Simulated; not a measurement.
All numbers below come from DFT PBE, scalar-relativistic, plane waves, PAW. Settings: cutoff 420 eV, Γ-centred meshes spaced at most about 0.3 Å⁻¹, and about 0.25 Å⁻¹ or finer for metals (2π included), Gaussian smearing. No spin polarisation.

All energies are static (0 K, no zero-point motion).

**Question.** Order these relaxed structures of Lu₂AlN₃ by energy, lowest first, with the energy over the lowest of them.
A. Space group P-6m2 (No. 187), hexagonal, a = 3.318 Å, c = 8.731 Å. Lu has 1 N at 2.13 Å and 3 N at 2.41 Å; Al has 6 N at 2.07 Å; N on a site of symmetry 3m has 1 N at 1.54 Å, 3 Al at 2.07 Å and 1 Lu at 2.13 Å; N on a site of symmetry -6m2 has 6 Lu at 2.41 Å.
B. Space group Cmmm (No. 65), orthorhombic, a = 6.043 Å, b = 8.718 Å, c = 3.439 Å. Around Lu lie 4 N at 2.33 Å, 2 N at 2.65 Å, 2 Lu at 3.02 Å and 4 Al at 3.16 Å; Al has 2 N at 1.76 Å and 8 Lu at 3.16 Å; N on a site of symmetry m2m has 1 Al at 1.76 Å and 4 Lu at 2.33 Å; around N on a site of symmetry mmm lie 4 Lu at 2.65 Å.

**Answer.** B (0 meV/atom), A (208 meV/atom). Counting N atoms around Al and Lu (those within 1.25 times the shortest such distance or 1.15 times the sum of covalent radii; a plus sign parts nearer from farther groups): B has Lu 4+2, Al 2; A has Lu 1+3, Al 6. A holds N–N pairs (shortest 1.54 Å); in B the shortest N–N distance is 3.12 Å. Both come from invented guesses. The lowest form computed isn't among them: it has space group R-3m (No. 166), 13.2 Å³/atom and lies 121 meV/atom below the best shown.

Cells relaxed within their symmetry can be saddle points. Some structure types and database cells were kept out of the candidates from the start, so a known form may be missing.
